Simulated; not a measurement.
Computed with DFT PBE, scalar-relativistic, plane waves, PAW. Settings: cutoff 420 eV, Γ-centred meshes spaced at most about 0.3 Å⁻¹, and about 0.25 Å⁻¹ or finer for metals (2π included), Gaussian smearing. No spin polarisation.

All energies are static (0 K, no zero-point motion).

Compare these two cells of Zr₃AlN₄, each relaxed at this level.

A.

Space group I4/mmm (No. 139). a = 4.526 Å, b = 4.526 Å, c = 8.950 Å, α = 90.00°, β = 90.00°, γ = 90.00°
```tsv
atom	site	symmetry	x	y	z
Zr	4d	-4m2	0.0000	0.5000	0.2500
Zr	2b	4/mmm	0.5000	0.5000	0.0000
Al	2a	4/mmm	0.0000	0.0000	0.0000
N	4c	mmm.	0.0000	0.5000	0.0000
N	4e	4mm	0.0000	0.0000	0.2260
```

B.

Space group Cmmm (No. 65). a = 6.406 Å, b = 9.012 Å, c = 3.145 Å, α = 90.00°, β = 90.00°, γ = 90.00°
```json
{"atom": "Zr", "site": "2d", "symmetry": "mmm", "x": "0.0000", "y": "0.0000", "z": "0.5000"}
{"atom": "Zr", "site": "4e", "symmetry": "..2/m", "x": "0.2500", "y": "0.2500", "z": "0.0000"}
{"atom": "Al", "site": "2c", "symmetry": "mmm", "x": "0.5000", "y": "0.0000", "z": "0.5000"}
{"atom": "N", "site": "4g", "symmetry": "2mm", "x": "0.2760", "y": "0.0000", "z": "0.0000"}
{"atom": "N", "site": "4j", "symmetry": "m2m", "x": "0.5000", "y": "0.2372", "z": "0.5000"}
```

Task: Which would you expect to be lower, and how large is the difference?

Result: They are level within the accuracy (6 meV/atom apart, with A the lower in these runs). A has Zr and Al ordered on rock salt sites, space group I4/mmm (No. 139), 11.5 Å³/atom and no gap on its mesh; B has Zr and Al ordered on rock salt sites, space group Cmmm (No. 65), 11.3 Å³/atom and no gap. Counting N atoms around Al and Zr (those within 1.25 times the shortest such distance or 1.15 times the sum of covalent radii, 1.27 where that leaves under three; a plus sign parts nearer from farther groups), A has Zr 6, Al 2+4 and B has Zr 6, Al 6. In A, around Zr on a site of symmetry -4m2 lie 6 N at 2.24–2.27 Å, 4 Al at 3.18 Å and 8 Zr at 3.18–3.20 Å; around Al lie 2 N at 2.02 Å, 4 N at 2.26 Å and 12 Zr at 3.18–3.20 Å; N on a site of symmetry mmm has 4 Zr at 2.24–2.26 Å and 2 Al at 2.26 Å; 2 more sites not described. In B, Zr on a site of symmetry mmm has 6 N at 2.37 Å, 10 Zr at 3.15–3.18 Å and 2 Al at 3.20 Å; Al has 6 N at 2.13–2.14 Å, 2 Al at 3.15 Å and 10 Zr at 3.18–3.20 Å; N on a site of symmetry 2mm has 2 Al at 2.13 Å and 4 Zr at 2.26–2.37 Å; 2 more sites not described. Both come from invented guesses. The lowest form computed isn't among them: it has Zr and Al ordered on rock salt sites, space group R-3m (No. 166), 11.3 Å³/atom and lies 31 meV/atom below the best shown.

For metals, differences of a few meV/atom aren't resolved. Cells relaxed within their symmetry can be saddle points. Some structure types and database cells were kept out of the candidates from the start, so a known form may be missing.
